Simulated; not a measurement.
**CoN, settings compared**

input.yaml:

```yaml
crystal:
  lattice:
    - [2.2152991, 2.2152991, 0.0]
    - [-2.2152991, 2.2152991, 0.0]
    - [0.0, 0.0, 4.43059821]
  atoms:
    - { symbol: Co, position: [0.0, 0.0, 0.0], spin: 0.5 }
    - { symbol: Co, position: [0.5, 0.5, 0.5], spin: -0.5 }
    - { symbol: "N", position: [0.5, 0.0, 0.25] }
    - { symbol: "N", position: [0.0, 0.5, 0.75] }
kpoints:
  mp_grid: { grid: [6, 6, 4], shift: [0, 0, 0] }
magnetization:
  spin_polarized: true
scf:
  occupations: { method: fermi_dirac }
hamiltonian:
  pseudopotentials: { kind: paw }
  xc: pbe
basis:
  ecutwfc: 420
output:
  forces: true
  stress: true
  eigenvalues: true
```

Launch command:

```bash
dft run input.yaml --threads 1 --pin off --max-ram 2560MiB --backend cpu --events-out ev --progress --plain --runs-dir out
```

Origin of the cell: a known structure type with other elements, at an estimated volume, so it need not be a known compound.

The smearing width isn't typed, so it takes its default of 0.1 eV.

Output of this run (shortened):

```
SCF iter   1: F=—  HF=-11017.530991 eV  Δρ=6.95e-2  dr2=1.26e0  dr2_m=1.54e0  M=0.000 μB ∫|m|=2.070 μB
SCF iter   2: F=—  HF=-11017.963246 eV  Δρ=3.77e-2  dr2=7.47e-1  dr2_m=3.43e-1  M=0.000 μB ∫|m|=1.805 μB  defer=1
SCF iter   3: F=—  HF=-11019.250218 eV  Δρ=1.32e-2  dr2=2.56e-1  dr2_m=2.90e-3  M=0.000 μB ∫|m|=1.547 μB
SCF iter   4: F=—  HF=-11019.487867 eV  Δρ=1.38e-2  dr2=2.31e-1  dr2_m=2.59e-2  M=0.000 μB ∫|m|=1.402 μB
SCF iter   5: F=—  HF=-11019.480405 eV  Δρ=8.17e-3  dr2=4.41e-2  dr2_m=7.80e-3  M=0.000 μB ∫|m|=1.346 μB
[… 5 lines left out …]
SCF iter  11: F=—  HF=-11019.503091 eV  Δρ=2.49e-4  dr2=1.48e-5  dr2_m=2.04e-5  M=0.000 μB ∫|m|=1.149 μB
SCF iter  12: F=—  HF=-11019.503095 eV  Δρ=5.46e-5  dr2=1.75e-6  dr2_m=6.62e-7  M=0.000 μB ∫|m|=1.136 μB
SCF iter  13: F=—  HF=-11019.503095 eV  Δρ=1.32e-5  dr2=1.84e-7  dr2_m=9.84e-9  M=0.000 μB ∫|m|=1.133 μB
SCF iter  14: F=—  HF=-11019.503095 eV  Δρ=2.91e-6  dr2=1.47e-8  dr2_m=4.98e-11  M=0.000 μB ∫|m|=1.132 μB
SCF iter  15: F=-11019.503095 eV  HF=-11019.503095 eV  Δρ=1.13e-6  dr2=1.17e-9  dr2_m=2.84e-10  M=0.000 μB ∫|m|=1.132 μB
SCF 1 converged in 15 iterations: F = -11019.503095 eV  dr2 = 1.17e-9
the search or the solves at the SCF's close seem to have found levels that the self-consistency loop had missed (the run counts 2). By its estimate they hold under 1e-12 electrons; where the […]
SCF converged after 15 iterations
Magnetization: 0.0000 μB (22.0000 up, 22.0000 down)
Absolute magnetization: 1.1321 μB (∫|ρ↑−ρ↓|, with the PAW one-centre terms)
Spin contamination: 0.2029 ħ² per cell (⟨S²⟩ above its minimum at these occupations)
Per-site moments (μB) at R_I (Å): [(0.485603, 0.791383), (-0.485603, 0.791383), (-1.908e-16, 0.791383), (2.027e-16, 0.791383)]
Free energy (F): -11019.503095 eV
Harris-Foulkes:  -11019.503095 eV  (|F-HF|=6.55e-10)
Internal energy: -11019.397855 eV  (E = F + TS)
E sigma→0 (E₀):  -11019.450475 eV
Entropy (-TS):   -0.105240 eV (-26.310 meV/atom)
Fermi energy:    11.755472 eV
--- Per-component energies (eV) ---
  E_band       = -705.301113
  E_kinetic    = 1151.450203
  E_local      = -7378.143060  (includes V_loc(G=0)·N_el)
  E_nonlocal   = 999.261344
  E_hartree    = 3042.410766
  E_xc         = -432.585927
  E_vxc        = -555.646494  (∫ρ·V_xc dr)
  E_paw        = -3279.798475  (= ΣΔE_a)
  E_vpaw       = -1007.046862  (= ΣTr[D̂ρ^β])
  E_aug_tail   = 0.000273  (compensation charges beyond the density's cutoff)
  E_ewald      = -5121.992979
  E_smearing   = -0.105240  (= −TS)
  Σ components = -11019.503095   (vs F -11019.503095, Δ=0.00e0)
--- Forces (eV/Å), atoms counted from 1 ---
  atom   1  Co    -0.000000     0.000000     0.000000
  atom   2  Co    -0.000000     0.000000     0.000000
  atom   3  N      0.000000    -0.000000    -0.000000
  atom   4  N      0.000000    -0.000000     0.000000
  max |Σ_I F_I| component: 9.71e-17 eV/Å
--- Stress (GPa, compression-positive) ---
      -22.806211      -0.000000       0.000000
       -0.000000     -22.806211      -0.000000
        0.000000      -0.000000     -22.867997
  P = ⅓ Tr σ = -22.8268 GPa (-228.268 kbar)
```

The same input was run again with these changes:

1. `scf.lower_state_search` default → light; `kpoints.mp_grid.grid` [6, 6, 4] → [3, 3, 2]
2. `scf.mixing.preconditioner` default → kerker_dos
3. `scf.occupations.method` fermi_dirac → methfessel_paxton; `scf.occupations.width` default → 0.2
4. `accuracy` default → low

```
 run        end  SCF iterations  P (GPa)  max force component (eV/Å)  moment (μB)  ΔE(σ→0) (meV/atom)
base  converged              15   -22.83                       0.000         0.00                   0
   1  converged              12   -20.51                       0.000         0.00              -16.43
   2  converged              15   -22.82                       0.000         0.00                0.00
   3  converged              18   -22.37                       0.000         0.00               -0.93
   4  converged              15   -22.83                       0.000         0.00                0.00
```

Energies are compared only where functional, datasets, charge and starting cell are the same.

Not properties of the system: run 1 (too coarse or loose: `kpoints.mp_grid.grid` = [3, 3, 2]), run 3 (too coarse or loose: `scf.occupations.width` = 0.2).

Caveats of the base run: one start, so the magnetic state may not be the lowest; the k mesh is coarse if the cell is a metal.

Run 3: wide smearing.

The base run took 6 s on 1 thread of Intel(R) Xeon(R) Platinum 8488C (Sapphire Rapids), with other jobs on the host, peak memory 0.44 GiB, from the program's own first density.
